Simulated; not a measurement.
SbSCl as a Janus 1T monolayer, relaxed with r2SCAN: 3 runs, each a construction of maximally localised Wannier functions. The sheet's in-plane cell has a = 3.917 Å, b = 3.917 Å (γ = 120.0°), and its outermost atoms lie 3.15 Å apart along the normal. Around Sb lie 3 S at 2.66 Å and 3 Cl at 2.86 Å; around S lie 3 Sb at 2.66 Å; around Cl lie 3 Sb at 2.86 Å. All values are calculated for a non-magnetic cell, which may be hypothetical.

```
CELL_PARAMETERS angstrom
3.91653 0.00000 0.00000
-1.95826 3.39181 0.00000
0.00000 0.00000 29.60643
ATOMIC_POSITIONS crystal
Sb 0.00000 0.00000 0.30781
S 0.33333 0.66667 0.35530
Cl 0.66667 0.33333 0.24885
```
Periodic in the plane only; c spans the vacuum.

Windows count from the top of the filled bands; a dash means that no such window was set (without an outer window there is no disentanglement).

```csv
functional,SCF mesh,trial orbitals,functions,mesh,window (eV),frozen (eV),Ω total (Å²),Ω invariant (Å²),largest spread (Å²),least projectability,"interpolation miss of the model's filled bands (eV, to the nearest computed level)"
PBE,6×6×1,"Cl p, S p",6,6×6×1,–,–,16.57,16.20,3.30,0.52,0.016
r2SCAN,6×6×1,"Cl p, S p",6,6×6×1,–,–,16.41,16.02,3.28,0.51,0.015
PBE+SOC,6×6×1,"Cl p, S p",12,6×6×1,–,–,33.24,32.46,3.31,0.51,–
```

Only the levels marked +SOC include spin-orbit coupling.

Timing: 3 timed runs behind this (inputs of 3 atoms) took 11 to 19 s of wall time each, on one NVIDIA H100 GPU, with 2 threads of AMD EPYC 7R13 (Zen 3). The hosts were shared, so the times are rough. The program was a development build.
